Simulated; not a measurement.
**GdZn (CsCl type): equation of state**

An exercise on one series of results from a longer session: the logs are not shown, and one member is left open.

Computed with an electronic-structure code (DFT r²SCAN, scalar-relativistic, plane waves, PAW, unless a step's input says otherwise).

2 further runs of the same task are left out: 1 for a known fault of the program, 1 that didn't finish.

## The starting structure

It takes space group Pm-3m (No. 221, cubic). Conventional cell: a = 3.584 Å, b = 3.584 Å, c = 3.584 Å, α = 90.00°, β = 90.00°, γ = 90.00°. Gd (site symmetry m-3m) is surrounded by 8 Zn at 3.10 Å. Around Zn (site symmetry m-3m) lie 8 Gd at 3.10 Å.

As a file:

```cif
data_structure
_symmetry_space_group_name_H-M 'Pm-3m'
_symmetry_Int_Tables_number 221
_cell_length_a 3.5837
_cell_length_b 3.5837
_cell_length_c 3.5837
_cell_angle_alpha 90.000
_cell_angle_beta 90.000
_cell_angle_gamma 90.000
_cell_volume 46.02
loop_
_atom_site_label
_atom_site_type_symbol
_atom_site_symmetry_multiplicity
_atom_site_Wyckoff_symbol
_atom_site_fract_x
_atom_site_fract_y
_atom_site_fract_z
_atom_site_occupancy
Gd1 Gd 1 a 0.00000 0.00000 0.00000 1
Zn1 Zn 1 b 0.50000 0.50000 0.50000 1
```

This cell comes from an earlier session at r²SCAN: 23.012 Å³/atom at 0.00 GPa, on a 10×10×10 mesh.

Volume factors to run: 0.980, 1.020, 0.960, 1.040, 1.070.

The first run:

The input, input.yaml:

```yaml
crystal:
  lattice:
    - [3.5596193025, 0.0, 0.0]
    - [0.0, 3.5596193025, 0.0]
    - [0.0, 0.0, 3.5596193025]
  atoms:
    - { symbol: Gd, position: [0.0, 0.0, 0.0], spin: 8.03 }
    - { symbol: Zn, position: [0.5, 0.5, 0.5] }
basis:
  ecutwfc: 500
  ecutrho_ratio: 4
kpoints:
  mp_grid: { grid: [10, 10, 10] }
hamiltonian:
  xc: r2scan
scf:
  occupations: { method: gaussian, width: 0.05 }
output:
  forces: true
  stress: true
  eigenvalues: true
  populations: true
magnetization:
  spin_polarized: true
```

Command:

```bash
$ dft run input.yaml --threads 2 --pin off --max-ram 2662MiB --backend cpu --events-out ev --progress --plain --runs-dir out
```

Among the steps run: Scaling the volume by 0.980; Volume × 1.020; Scaling the volume by 0.960; Volume × 1.040; At 1.070 of the relaxed volume.

One of the session's tables, all rows but one given; the rest of the session is left out.

It belongs to the step «The fit». 

```
volume (Å³/atom)  energy (meV/atom)  pressure (GPa)
          22.092               7.62            2.71
          22.552                  ?               ?
          23.012               0.00            0.00
          23.472               1.72           -1.18
          23.932               6.65           -2.25
          24.623              19.46           -3.66
```

Estimate the missing values for volume (Å³/atom) = 22.552.

Worked estimate for «energy (meV/atom)». A straight line through the neighbours (22.092, 7.62) and (23.012, 0.00) gives 7.62 + (0.00 − 7.62) × (22.552 − 22.092) / (23.012 − 22.092) = 3.81; a parabola fitted to 3 rows on both sides gives 1.97.

As computed: energy (meV/atom): 1.85; pressure (GPa): 1.29. In «energy (meV/atom)» the line misses by +1.96 and the parabola by +0.12.

Caveats from the session: Warnings in the runs' records: stability check not made, given moment on shells.

Run times: 6 of the runs behind this (inputs of 2 atoms) took 18 to 34 s of wall time each (median 21 s), on 2 threads of Arm Neoverse V2. The hosts were shared, so the times are rough. The program was a development build.
